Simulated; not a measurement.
KYO2, ordered on the rocksalt lattice (R-3m) with 4 atoms a cell (r2SCAN geometry), in the program:

```cif
data_structure
_symmetry_space_group_name_H-M 'R-3m:H'
_symmetry_Int_Tables_number 166
_cell_length_a 3.4563
_cell_length_b 3.4563
_cell_length_c 18.5816
_cell_angle_alpha 90.000
_cell_angle_beta 90.000
_cell_angle_gamma 120.000
_cell_volume 192.24
loop_
_atom_site_label
_atom_site_type_symbol
_atom_site_symmetry_multiplicity
_atom_site_Wyckoff_symbol
_atom_site_fract_x
_atom_site_fract_y
_atom_site_fract_z
_atom_site_occupancy
K1 K 3 a 0.00000 0.00000 0.00000 1
Y1 Y 3 b 0.66667 0.33333 0.83333 1
O1 O 6 c 0.33333 0.66667 0.89542 1
```

G0W0@PBE with 241 empty bands, a screening cutoff of 140 eV and a 4×4×4 mesh (PAW, contour deformation) gives 5.840 eV over the mesh points, from a PBE gap of 4.053 eV; it sums over 257 bands with 239 plane waves in the screening and a wave cutoff of 420 eV. G0W0 values are finite-basis, finite-mesh values. Simulation only: spin-unpolarised, and no claim that this is the phase found in nature.

Q: Estimate the gap with starting point LDA.

A: 5.891 eV (+0.051 eV), from a Kohn-Sham gap of 3.881 eV.

Q: Estimate the gap with empty bands 442, screening cutoff 210 eV.

A: 5.953 eV (+0.113 eV), from a Kohn-Sham gap of 4.053 eV.

Q: Estimate the gap with empty bands 104, screening cutoff 80 eV.

A: 5.633 eV (-0.207 eV), from a Kohn-Sham gap of 4.053 eV.

Time and hardware: 4 timed runs behind this (inputs of 4 atoms) took 22 s to 3.3 min of wall time each, on 2 threads of Intel Xeon 6975P-C (Granite Rapids). Launch command: `dft run input.yaml --threads 2 --pin off --max-ram 3686MiB --backend cpu --events-out ev --progress --plain --runs-dir out`. The hosts were shared with other jobs. The program was a development build.
